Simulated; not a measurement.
An input (plane waves, PAW) for SrO (rocksalt structure) that has something wrong with it:

```yaml
crystal:
  lattice:
    - [0.0, 2.5975128988, 2.5975128988]
    - [2.5975128988, 0.0, 2.5975128988]
    - [2.5975128988, 2.5975128988, 0.0]
  atoms:
    - { symbol: Sr, position: [0.5, 0.5, 0.5] }
    - { symbol: O, position: [0.0, 0.0, 0.0] }
basis:
  ecutwfc: 420
  ecutrho_ratio: 4
kpoints:
  mp_grid: { grid: [12, 12, 12] }
hamiltonian:
  xc: pbe
scf:
  max_iter: 100
output:
  forces: true
  stress: true
```

Launched as:
```sh
dft run input.yaml --threads 2 --pin off --max-ram 2662MiB --backend cpu --events-out ev --progress --plain --runs-dir out
```

What is wrong with it?

No occupation method. Against the sound input: scf.occupations: {"method": "gaussian", "width": 0.05} → null (the cap on iterations is only a precaution).

What the program printed:

```
Error: YAML parse error: `scf.occupations.method` is required: fixed only where the cell keeps a band gap throughout the run, explicit beside scf.occupations.values (under evaluate: without them), else a smearing such as fermi_dirac (scf.occupations.width is optional; its entry in the input reference gives the default)
```

The input was refused before any iteration. It ran for 0.02 s on 2 threads of Arm Neoverse V1 (shared host), peak memory 0.022 GiB. The run before the change (PBE, 420 eV, 12×12×12 mesh) gave:

```tsv
run	P (GPa)	gap on the mesh (eV)	cell moment (μB)	largest force component (eV/Å)
sound	0.0	3.33	–	0.000
```

The start was a prototype's sites filled with these elements; the Crystallography Open Database holds the compound in this structure.

Of that run: Semilocal functionals underestimate band gaps, commonly by a third or more.
